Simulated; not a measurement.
input.yaml

```yaml
crystal:
  lattice:
    - [2.6709025641, 0.0, 0.0]
    - [0.0, 2.6709025641, 0.0]
    - [0.0, 0.0, 2.6709025641]
  atoms:
    - { symbol: Li, position: [0.0, 0.0, 0.0] }
hamiltonian:
  xc: lda
  pseudopotentials:
    kind: paw_fr
    paw:
      Li: "pseudopotentials/Li.paw"
basis:
  ecutwfc: 420
  fft_grid_basis: typed
kpoints:
  mp_grid: { grid: [12, 12, 12], shift: [0, 0, 0] }
magnetization:
  noncollinear: true
  spin_orbit: true
scf:
  occupations: { method: fermi_dirac, width: 0.1 }
output:
  write_density: true
  write_potential: true
  elf: true
  volumetric_format: npy
```

and its output:

```
Warning: the record states the generating functional pbe (its physics header spells it `PBE`), which answers neither for hamiltonian.xc's functional nor for the lda family's — results may be inconsistent (PPs are generated against a specific XC)
Engine: dft, aarch64-unknown-linux-gnu
Pseudopotentials: kind: paw_fr
Pseudopotential: Li, paw_fr, valence charge 3, recommended cutoff 420 eV (normal) 
Functional definition: SPW92
  exchange = slater_x
  correlation = pw_c
non-collinear run that drives no moment, with spin-orbit: no starting moment large enough to seed its density (crystal.atoms[].spin), no starting occupations that ask for one, no magnetisation constraint and no magnetic field, so the semilocal B_xc is pinned to zero
Crystal: 1 atoms, lattice volume = 19.053 Å³
Basis set: ecut = 420 eV, 365 PW (Γ)
Bands: 12, of which v1, the nominal top of the filled ones, is band 3 counted from 1 (2 counted from 0)
Symmetry: 48 space group operations + 48 with time reversal
Magnetic group: BNS 221.93 (UNI 1595), of the structure as read, at distance tolerance 2.7e-5 Å
k-points: 84 of 1728
Projection manifold: j_resolved (fully-relativistic pseudo-atomic orbitals)
Non-local potential: Li, projectors of the file, l = 0: 3, l = 1: 4, l = 2: 2
PAW form: soft (Blöchl's): semilocal exchange-correlation on the pseudo side does not see the compensation charge
PAW one-centre angular grid: Li, 110 points (default); XC on 64 Gauss nodes
Initial density: superposition of atomic densities (chi_scale 0.1, normalization cell)
Initial wavefunctions: pseudopotential atomic-orbital guess
Functional: x = slater, c = lda
SCF iter   1: F=—  HF=-201.537675 eV  |F-HF|=—  |Δ(HF+E_count)|=         —  Δρ=8.03e-3  dr2=9.81e-3  dr2_m=0.00e0 (ungated)  ethr=3.10e-3  |M|=0.00e0 ∫|m|=0.00e0 μB  |m|>n=0.0e0 m-floor=0.0e0 τ_xc=0.0e0  β_m=0.30  ⟨swp⟩=3.6  Hψ=2590  notcnv=0  defer=8
SCF iter   2: F=—  HF=-201.532452 eV  |F-HF|=—  |Δ(HF+E_count)|=   5.22e-3  Δρ=5.16e-3  dr2=4.28e-3  dr2_m=0.00e0 (ungated)  ethr=3.27e-4  |M|=0.00e0 ∫|m|=0.00e0 μB  |m|>n=0.0e0 m-floor=0.0e0 τ_xc=0.0e0  β_m=0.57  ⟨swp⟩=1.7  Hψ=903  notcnv=0  defer=94
SCF iter   3: F=—  HF=-201.528986 eV  |F-HF|=—  |Δ(HF+E_count)|=   3.47e-3  Δρ=1.93e-4  dr2=7.98e-6  dr2_m=0.00e0 (ungated)  ethr=1.43e-4  |M|=0.00e0 ∫|m|=0.00e0 μB  |m|>n=0.0e0 m-floor=0.0e0 τ_xc=0.0e0  β_m=0.75  ⟨swp⟩=2.0  Hψ=732  notcnv=0  defer=94
SCF iter   4: F=—  HF=-201.528990 eV  |F-HF|=—  |Δ(HF+E_count)|=   3.97e-6  Δρ=3.31e-5  dr2=1.97e-7  dr2_m=0.00e0 (ungated)  ethr=2.66e-7  |M|=0.00e0 ∫|m|=0.00e0 μB  |m|>n=0.0e0 m-floor=0.0e0 τ_xc=0.0e0  β_m=0.84  ⟨swp⟩=2.0  Hψ=479  notcnv=0  defer=94
SCF iter   5: F=-201.528990 eV  HF=-201.528990 eV  |F-HF|=3.47e-10  |Δ(HF+E_count)|=   3.43e-7  Δρ=2.48e-6  dr2=4.71e-10  dr2_m=0.00e0 (ungated)  ethr=3.33e-9  |M|=0.00e0 ∫|m|=0.00e0 μB  |m|>n=0.0e0 m-floor=0.0e0 τ_xc=0.0e0  ⟨swp⟩=5.2  Hψ=2061  notcnv=0
SCF 1 converged in 5 iterations: F = -201.528990 eV  dr2 = 4.71e-10
SCF converged after 5 iterations
Magnetization: |M| = 0.0000 μB,  M = (+0.0000, +0.0000, +0.0000) μB
Absolute magnetization: 0.0000 μB (∫|m|)
  site 0: m = (+0.0000, +0.0000, +0.0000) μB, |m| = 0.0000 μB  (R = 1.10 Å)
Free energy (F): -201.528990 eV
Harris-Foulkes:  -201.528990 eV  (|F-HF|=3.47e-10)
Internal energy: -201.514817 eV  (E = F + TS)
E sigma→0 (E₀):  -201.521903 eV
Entropy (-TS):   -0.014174 eV (-14.174 meV/atom)
Fermi energy:    1.069888 eV
--- Per-component energies (eV) ---
  E_band       = -89.616936
  E_kinetic    = 21.390637
  E_local      = -131.530836  (includes V_loc(G=0)·N_el)
  E_nonlocal   = -33.060780
  E_hartree    = 38.946936
  E_xc         = -9.946870
  E_vxc        = -12.962098  (∫ρ·V_xc dr)
  E_paw        = -18.478628  (= ΣΔE_a)
  E_vpaw       = -11.347491  (= ΣTr[D̂ρ^β])
  E_aug_tail   = 0.000015  (compensation charges beyond the density's cutoff)
  E_ewald      = -68.835289
  E_smearing   = -0.014174  (= −TS)
  E_closure    = 0.000000  (closes the sum)
  Σ components = -201.528990   (vs F -201.528990, Δ=0.00e0)
--- Band table (eV; the first three rows and the last of 84) ---
  k-point 0: bands = ["-44.7027", "-44.7027", "-2.4434", "-2.4434", "13.4199", "13.4199", "13.4210", "13.4210", "13.4210", "13.4210", "16.0461", "16.0461"]
  k-point 1: bands = ["-44.7007", "-44.7007", "-2.3396", "-2.3396", "11.7265", "11.7265", "13.5469", "13.5469", "13.5476", "13.5476", "16.1890", "16.1890"]
  k-point 2: bands = ["-44.6952", "-44.6952", "-2.0306", "-2.0306", "9.3985", "9.3985", "13.9210", "13.9210", "13.9217", "13.9217", "16.6165", "16.6165"]
  k-point 83: bands = ["-44.6191", "-44.6191", "7.9109", "7.9109", "7.9118", "7.9118", "7.9118", "7.9118", "11.6706", "11.6706", "11.6706", "11.6706"]
```

Time and hardware: the run behind this needed 1.6 s (wall time) on 2 threads (processor not recorded). The program was a development build.
